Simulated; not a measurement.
**Ga (sc type): a single-point run**

Aim: a sound single-point run of Ga (sc type).

Computed with an electronic-structure code (DFT, PBE, PAW with other files of the program's library (level accurate), scalar-relativistic (as first typed), unless a step's input says otherwise).

## 1. The structure to begin with

It takes space group Pm-3m (No. 221, cubic). Conventional cell: a = 2.159 Å, b = 2.159 Å, c = 2.159 Å, α = 90.00°, β = 90.00°, γ = 90.00°. Ga (site symmetry m-3m) has 6 Ga at 2.16 Å as nearest neighbours.

Coordinates:

```
Ga
1.0
     2.15852    0.00000    0.00000
     0.00000    2.15852    0.00000
     0.00000    0.00000    2.15852
Ga
1
Cartesian
  0.0000 0.0000 0.0000
```

## 2. The calculation

input.yaml

```yaml
crystal:
  lattice:
    - [2.1585163294, 0.0, 0.0]
    - [0.0, 2.1585163294, 0.0]
    - [0.0, 0.0, 2.1585163294]
  atoms:
    - { symbol: Ga, position: [0.0, 0.0, 0.0] }
kpoints:
  mp_grid: { grid: [1, 1, 1] }
scf:
  occupations: { method: fermi_dirac, width: 0.05 }
  max_iter: 100
hamiltonian:
  xc: pbe
  pseudopotentials: { kind: paw, level: accurate }
output:
  forces: true
  stress: true
  eigenvalues: true
```

Started as:

```console
$ dft run input.yaml --threads 1 --pin off --max-ram 2048MiB --backend cpu --events-out ev --progress --plain --runs-dir out
```

**Question.** How will this run end, and is anything wrong with its input?

The program finished normally. It gives a pressure of 170 GPa, which is large; a structure far from rest gives such values too, whatever the setting.

Look at the input: kpoints.mp_grid.grid is [1, 1, 1]. The zone is sampled at a single point, which suits only large cells or molecules.

To check: set kpoints.mp_grid.grid to [14, 14, 14].

Of two timed runs behind this, the shorter needed 0.42 s of wall time and the longer 2 s, on one thread of Arm Neoverse V2. The hosts were shared, and the program was a development build.
